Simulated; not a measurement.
input.yaml

```yaml
crystal:
  lattice:
    - [4.5540460458, 0.0, 0.0]
    - [-2.2770230229, 3.9439195656, 0.0]
    - [0.0, 0.0, 2.7286220725]
  atoms:
    - { symbol: Ag, position: [0.0, 1.0, 0.0] }
    - { symbol: Ag, position: [0.3333333333, 0.6666666667, 0.5] }
    - { symbol: Ag, position: [0.6666666667, 0.3333333333, 0.5] }
hamiltonian:
  xc: pbesol
  pseudopotentials:
    kind: paw
    paw:
      Ag: "pseudopotentials/Ag.paw"
basis:
  ecutwfc: 420
  fft_grid_basis: typed
kpoints:
  mp_grid: { grid: [9, 9, 13], shift: [0, 0, 0] }
magnetization:
  spin_polarized: false
scf:
  occupations: { method: fermi_dirac, width: 0.1 }
  lower_state_search: "off"
output:
  stress: true
  write_density: true
  write_potential: true
  elf: true
  volumetric_format: npy
```

and its output:

```
Warning: the record states the generating functional pbe (its physics header spells it `PBE`), which answers neither for hamiltonian.xc's functional nor for the pbesol family's — results may be inconsistent (PPs are generated against a specific XC)
Engine: dft, x86_64-unknown-linux-gnu
Pseudopotentials: kind: paw
Pseudopotential: Ag, paw, valence charge 19, recommended cutoff 420 eV (normal) 
Functional definition: PBEsol
  exchange = pbesol_x
  correlation = pbesol_c
Crystal: 3 atoms, lattice volume = 49.008 Å³
Basis set: ecut = 420 eV, 951 PW (Γ)
Bands: 35, of which v1, the nominal top of the filled ones, is band 29 counted from 1 (28 counted from 0)
Symmetry: 24 space group operations
Space group: P6/mmm (ITA 191), of the structure as read, at distance tolerance 3.7e-5 Å
k-points: 84 of 1053
Non-local potential: Ag, projectors of the file, l = 0: 3, l = 1: 2, l = 2: 2, l = 3: 1
PAW form: soft (Blöchl's): semilocal exchange-correlation on the pseudo side does not see the compensation charge
PAW frozen core: Ag, regenerated for the run's functional, and the local potential with it (the file was generated under x = pbe(κ = 0.804, μ = 0.2195149727645171), c = pbe(β = 0.06672455060314922))
PAW one-centre angular grid: Ag, 590 points (default); XC on 64 Gauss nodes
Initial density: superposition of atomic densities (neutral atoms: chi_scale 0, normalization atom), corrected by the library's trained network
Initial wavefunctions: pseudopotential atomic-orbital guess
Functional: x = pbesol(κ = 0.804, μ = 0.12345679012345678), c = pbesol(β = 0.046)
SCF iter   1: F=—  HF=-22566.509047 eV  |F-HF|=—  |Δ(HF+E_count)|=         —  Δρ=1.04e-2  dr2=4.79e-2  ethr=1.77e-3  ⟨swp⟩=5.4  Hψ=9887  notcnv=0  defer=32
SCF iter   2: F=—  HF=-22566.496599 eV  |F-HF|=—  |Δ(HF+E_count)|=   1.24e-2  Δρ=2.86e-3  dr2=3.51e-3  ethr=8.40e-5  ⟨swp⟩=2.6  Hψ=5424  notcnv=0  defer=33
SCF iter   3: F=—  HF=-22566.495661 eV  |F-HF|=—  |Δ(HF+E_count)|=   9.38e-4  Δρ=1.10e-3  dr2=2.98e-4  ethr=6.15e-6  ⟨swp⟩=2.1  Hψ=3804  notcnv=0  defer=33
SCF iter   4: F=—  HF=-22566.495633 eV  |F-HF|=—  |Δ(HF+E_count)|=   2.76e-5  Δρ=1.52e-4  dr2=5.97e-6  ethr=5.24e-7  ⟨swp⟩=2.7  Hψ=5338  notcnv=0  defer=33
SCF iter   5: F=—  HF=-22566.495624 eV  |F-HF|=—  |Δ(HF+E_count)|=   9.59e-6  Δρ=4.58e-5  dr2=1.22e-6  ethr=1.05e-8  ⟨swp⟩=2.0  Hψ=5149  notcnv=0  defer=33
SCF iter   6: F=—  HF=-22566.495623 eV  |F-HF|=—  |Δ(HF+E_count)|=   1.81e-7  Δρ=1.76e-5  dr2=1.30e-7  ethr=2.14e-9  ⟨swp⟩=2.3  Hψ=4272  notcnv=0  defer=33
SCF iter   7: F=-22566.495623 eV  HF=-22566.495623 eV  |F-HF|=1.36e-9  |Δ(HF+E_count)|=   1.53e-8  Δρ=2.81e-6  dr2=3.58e-9  ethr=1.75e-10  ⟨swp⟩=9.9  Hψ=16010  notcnv=0
SCF 1 converged in 7 iterations: F = -22566.495623 eV  dr2 = 3.58e-9
SCF converged after 7 iterations
Free energy (F): -22566.495623 eV
Harris-Foulkes:  -22566.495623 eV  (|F-HF|=1.36e-9)
Internal energy: -22566.468741 eV  (E = F + TS)
E sigma→0 (E₀):  -22566.482182 eV
Entropy (-TS):   -0.026882 eV (-8.961 meV/atom)
Fermi energy:    18.169097 eV
--- Per-component energies (eV) ---
  E_band       = -661.044229
  E_kinetic    = 1584.421434
  E_local      = -6407.680960  (includes V_loc(G=0)·N_el)
  E_nonlocal   = 247.170035
  E_hartree    = 2926.528466
  E_xc         = -552.358123
  E_vxc        = -704.870522  (∫ρ·V_xc dr)
  E_paw        = -11503.392661  (= ΣΔE_a)
  E_vpaw       = -1233.138456  (= ΣTr[D̂ρ^β])
  E_aug_tail   = 0.000898  (compensation charges beyond the density's cutoff)
  E_ewald      = -8862.126047
  E_core_change = 0.968217  (= ΣΔE_core)
  E_smearing   = -0.026882  (= −TS)
  E_closure    = -0.000000  (closes the sum)
  Σ components = -22566.495623   (vs F -22566.495623, Δ=0.00e0)
--- Stress (GPa, compression-positive) ---
        5.342471      -0.000000      -0.000000
        0.000000       5.342471      -0.000000
       -0.000000      -0.000000       4.839714
  P = ⅓ Tr σ = 5.1749 GPa (51.749 kbar)
--- Band table (eV; the first three rows and the last of 84) ---
  k-point 0: bands = ["-73.8345", "-73.8008", "-73.7344", "-37.4181", "-37.4181", "-37.2856", "-37.2856", "-37.2442", "-37.2074", "-37.1893", "-37.1893", "-37.1660", "10.0003", "11.5204", "12.7249", "12.9335", "12.9854", "12.9854", "13.1063", "13.1063", "13.5702", "13.5702", "14.1235", "14.1235", "14.1887", "14.1887", "15.3520", "15.3520", "22.9303", "22.9303", "22.9358", "22.9358", "23.4483", "23.7441", "30.5954"]
  k-point 1: bands = ["-73.8337", "-73.8001", "-73.7337", "-37.4171", "-37.4171", "-37.2834", "-37.2834", "-37.2536", "-37.2167", "-37.1898", "-37.1898", "-37.1759", "10.1370", "11.6315", "12.8732", "12.9180", "12.9180", "13.0287", "13.0287", "13.0409", "13.4903", "13.4903", "14.1872", "14.1872", "14.2253", "14.2253", "15.3074", "15.3074", "23.0761", "23.0761", "23.1013", "23.1013", "23.4955", "23.7883", "29.5753"]
  k-point 2: bands = ["-73.8315", "-73.7980", "-73.7317", "-37.4145", "-37.4145", "-37.2796", "-37.2773", "-37.2773", "-37.2424", "-37.2032", "-37.1914", "-37.1914", "10.5226", "11.9467", "12.6944", "12.6944", "12.8278", "12.8278", "13.2990", "13.3675", "13.4145", "13.4145", "14.1569", "14.1569", "14.4057", "14.4057", "15.2100", "15.2100", "23.4705", "23.4705", "23.5850", "23.5850", "23.6501", "23.9230", "27.5165"]
  k-point 83: bands = ["-73.8045", "-73.8045", "-73.7222", "-37.4368", "-37.3902", "-37.3902", "-37.3189", "-37.3189", "-37.3170", "-37.2176", "-37.2064", "-37.2064", "11.5066", "12.3286", "12.3716", "12.3716", "12.6990", "12.6990", "13.2052", "13.2052", "13.9057", "13.9057", "14.1030", "15.2630", "15.3547", "15.5838", "15.5838", "18.8471", "20.3411", "20.3411", "22.7784", "22.7784", "23.4090", "29.9835", "30.5335"]
```

Command:

```sh
dft run input.yaml --threads 2 --pin off --max-ram 5120MiB --backend cpu --events-out ev --progress --plain --runs-dir out
```

On 2 threads of Intel(R) Xeon(R) Platinum 8375C CPU @ 2.90GHz (Ice Lake) (shared host) this took about 3.3 s of wall time and 6.4 s of CPU time.
